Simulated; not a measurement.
Si₄Sn: a bulk modulus from differences

The cell was found from a proposed guess, not taken from experiment.

Computed with DFT PBE, scalar-relativistic, plane waves, PAW. Settings of the last relaxation (10-atom cell): 420 eV, 6×6×6 k points, Gaussian smearing of 0.02 eV, no spin polarisation.

```
CELL_PARAMETERS angstrom
-4.49553 4.49553 2.85341
4.49553 -4.49553 2.85341
4.49553 4.49553 -2.85341
ATOMIC_POSITIONS crystal
Si 0.58329 0.76934 0.39927
Si 0.16671 0.48066 0.10073
Si 0.51934 0.62007 0.68605
Si 0.81598 0.41671 0.18605
Si 0.93402 0.83329 0.31395
Si 0.37993 0.06598 0.89927
Si 0.37007 0.18402 0.60073
Si 0.23066 0.62993 0.81395
Sn 0.00000 0.00000 0.00000
Sn 0.75000 0.25000 0.50000
```

The cell was set to several volumes, with shape and atoms relaxed at each where symmetry leaves them free. Pressure is positive in compression, and energies count from the lowest row.

```
row  V (Å³/atom)  P (GPa)  ΔE (meV/atom)  gap on mesh (eV)
  1       20.299    12.53           96.7              0.54
  2       20.991        ?              ?                 ?
  3       21.683     5.26           21.5              0.63
  4       22.375     2.42            5.1              0.67
  5       23.067     0.01            0.0              0.71
  6       23.759    -2.04            4.5              0.75
  7       24.451    -3.77           17.2              0.78
  8       25.373    -5.66           44.5              0.72
```

Question: Find B = −V·ΔP/ΔV from rows 4 and 6 and from rows 1 and 3, and from the two its slope B′ and its value B0 at zero pressure.

Answer: Rows 4 and 6 give −(22.375 + 23.759)/2 × (-2.04 − (2.42))/(23.759 − 22.375) = 74.3 GPa at a mean pressure of 0.19 GPa. Rows 1 and 3 give −(20.299 + 21.683)/2 × (5.26 − (12.53))/(21.683 − 20.299) = 110.3 GPa at a mean pressure of 8.89 GPa. So B′ = (110.3 − 74.3)/(8.89 − (0.19)) = 4.14 and B0 = 74.3 − 4.14 × (0.19) = 73.5 GPa. A third-order Birch–Murnaghan fit to all the energies gives B0 = 73.8 GPa and B′ = 4.4.

Question: Estimate the pressure and energy of row 2.

Answer: From row 5, V0 = 23.067 × (1 + (0.01)/73.5) = 23.070 Å³/atom. Murnaghan's form P = (B0/B′)·[(V0/V)^B′ − 1] gives (73.5/4.14) × [(23.070/20.991)^4.14 − 1] = 8.49 GPa; the computed pressure is 8.61 GPa, so the estimate is off by -0.12 GPa. The work of compression from row 3, with the mean of the two pressures, gives ΔE = 21.5 + (8.49 + 5.26)/2 × (21.683 − 20.991)/160.2 × 1000 = 51.2 meV/atom (1 eV/Å³ = 160.2 GPa); the computed value is 51.3 meV/atom.

Question: Fit the gap against pressure through the other rows and estimate it at the computed pressure of row 2.

Answer: Over the 7 rows the mean pressure is 1.2500 GPa and the mean gap is 0.686 eV. The sums of products of deviations are S_xx = 230 and S_xy = -2.837, so the slope is -2.837/230 = -0.01233 (r = -0.94, rms misfit 0.02 eV). At 8.61 GPa the line gives 0.686 + (-0.01233) × (8.61 − 1.2500) = 0.60 eV. The computed value is 0.59 eV, so the line is off by +0.01 eV, no more than the largest miss among the fitted rows (0.05 eV). The rows follow a line poorly: the gap bends, or the lowest transition changes along the series.

Kohn–Sham gaps at this level usually fall short of measured ones. All volumes keep the k mesh of the relaxed cell. A later test with randomly moved atoms came back to the same energy, though modes that don't fit the test's cell weren't probed.

The coordinates describe an ordered diamond-type network in which each Sn bonds to four Si, and each Si to three Si and one Sn. A B0 of 73.5 GPa fits this picture: the compound should be softer than silicon and stiffer than grey tin, since the longer Si–Sn bonds have weaker orbital overlap.

The gap widens with volume from row 1 to row 7, then drops from 0.78 to 0.72 eV in row 8. The rise is typical of a silicon-like indirect gap, whose conduction minimum near X moves up relative to the valence top on expansion. Antibonding s-like states at the zone centre move the other way, and Sn lowers them further, so the reversal in row 8 probably marks a change of conduction minimum. Band characters along the series would be needed to confirm it.

The smooth compression curve doesn't show that this network survives to 12.53 GPa, because denser metallic structures of the β-tin kind, favoured by both elements under pressure, were not compared.

Wall times with 10 atoms in the input, where recorded: PBE fixed-volume relaxation (7 runs), 1.8 to 2.3 min each; PBE cell relaxation (2 runs), 1.9 to 3.2 min each. They ran on one thread of Intel Xeon at 2.5 GHz (Skylake/Cascade Lake). Launch command: `dft run input.yaml --threads 1 --pin off --max-ram 2560MiB --backend cpu --events-out ev --progress --plain --runs-dir out`. The times give a sense of scale, and aren't a controlled comparison. The hosts were shared, so the times are rough. The program was a development build.
